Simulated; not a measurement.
The calculation used an electronic-structure code, DFT PBE, scalar-relativistic, plane waves, PAW. Settings: cutoff 420 eV, Γ-centred meshes spaced at most about 0.3 Å⁻¹, and about 0.25 Å⁻¹ or finer for metals (2π included), Gaussian smearing. No spin polarisation.

These are static total energies at zero pressure.

Compare these two cells of Cd₃TeS₂, each relaxed at this level.

A.

```
Cd Te S
1.0
     3.46012    0.00000    0.00000
     0.00000    3.46012    0.00000
     0.00000    0.00000   11.22235
Cd Te S
3 1 2
Direct
  0.00000 0.00000 0.00000
  0.00000 0.00000 0.71503
  0.00000 0.00000 0.28497
  0.50000 0.50000 0.50000
  0.50000 0.50000 0.84252
  0.50000 0.50000 0.15748
```

B.

```
Cd Te S
1.0
     5.31236    0.00000    0.00000
     0.00000    5.31236    0.00000
     0.00000    0.00000    5.86602
Cd Te S
3 1 2
Direct
  0.50000 0.50000 0.76105
  0.50000 0.50000 0.23895
  0.00000 0.00000 0.00000
  0.00000 0.00000 0.50000
  0.00000 0.50000 0.50000
  0.50000 0.00000 0.50000
```

Task: Which is lower in energy, and by how much?

Result: A is lower, by 53 meV/atom. A has Te and S ordered on caesium chloride sites, space group P4/mmm (No. 123), 22.4 Å³/atom and no gap on its mesh; B has space group P4/mmm (No. 123), 27.6 Å³/atom and no gap. Counting S or Te atoms around Cd (for each partner element, those within 1.25 times its shortest distance or 1.15 times the sum of covalent radii, where it is the nearest in units of that sum or under 1.3; the shortest distance is added where it exceeds 1.18 times the sum of covalent radii; a slash parts the counts of unlike sites), A has Cd 8/8 from 3.0 Å and B has Cd 2/4 from 3.1 Å. The denser one is the lower, and pressure would at first widen the difference. Both come from invented guesses. The lowest form computed isn't among them: it has Te and S ordered on rock salt sites, space group P-3m1 (No. 164), 23.3 Å³/atom and lies 0.39 eV/atom below the best shown.

These runs have no spin–orbit coupling, which can matter for Te. Cells relaxed within their symmetry can be saddle points. Some candidate types were left out of the draw beforehand, so a known form may be missing.
